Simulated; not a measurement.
Computed properties of TaSe$_{2}$

```yaml
crystal:
  lattice:
    - [0.00000, 3.18155, 3.18155]
    - [3.18155, 0.00000, 3.18155]
    - [3.18155, 3.18155, 0.00000]
  atoms:
    - { symbol: Ta, position: [0.00000, 0.00000, 0.00000] }
    - { symbol: Se, position: [0.25000, 0.25000, 0.25000] }
    - { symbol: Se, position: [0.75000, 0.75000, 0.75000] }
```

Atom numbers follow the list: Ta1, Se2, Se3.

The structure comes from a relaxation in the same program, started in the fluorite type, and has space group Fm-3m. Whether it is a known phase or the ground state wasn't checked.

Spin polarisation is left out, and whether a magnetic state lies lower isn't shown here.

Spin–orbit coupling is left out, though it moves levels of the heavy atoms by tenths of an eV or more.

Methods: DFT, PBE, all-electron LAPW, scalar-relativistic; DFT, PBE, PAW with the program's default frozen-core files, scalar-relativistic.

For LAPW: a Γ-centred 12×12×12 k mesh, Fermi–Dirac smearing of 0.05 eV, basis error target 1 meV/atom, no spin polarisation. PAW takes a cutoff of 420 eV at this cell. The runs share mesh, smearing and spin set-up. Values come from LAPW unless marked.

```
Bader charges (from the PAW run)                                                                                       : Ta1 +1.56, Se2 -0.78 e
Löwdin charges (with 0.17 e of the cell spilling out of the atomic basis, so their sizes and signs hang on that basis) : Ta1 0.54, Se2 -0.18 e
Band gap                                                                                                               : none: with an odd electron count and no spin polarisation the bands can't all be full, a metal in this set-up (spin order or a larger cell could open a gap)
Volume per atom                                                                                                        : 21.47 Å³
```

Problem. Predict this quantity. Pressure at this cell.

Solution. 0.10 GPa.

Problem. Predict this quantity. Density of states at the Fermi level (0.2 eV bin).

Solution. 6.12 states/eV per cell.

Of two timed runs behind this (inputs of 3 atoms), the shorter took 28 s of wall time and the longer 52 s, on one thread of Intel Xeon 6975P-C (Granite Rapids). Launch command: `dft run input.yaml --threads 1 --pin off --max-ram 3072MiB --backend cpu --events-out ev --progress --plain --runs-dir out`. The hosts were shared, and the program was a development build.
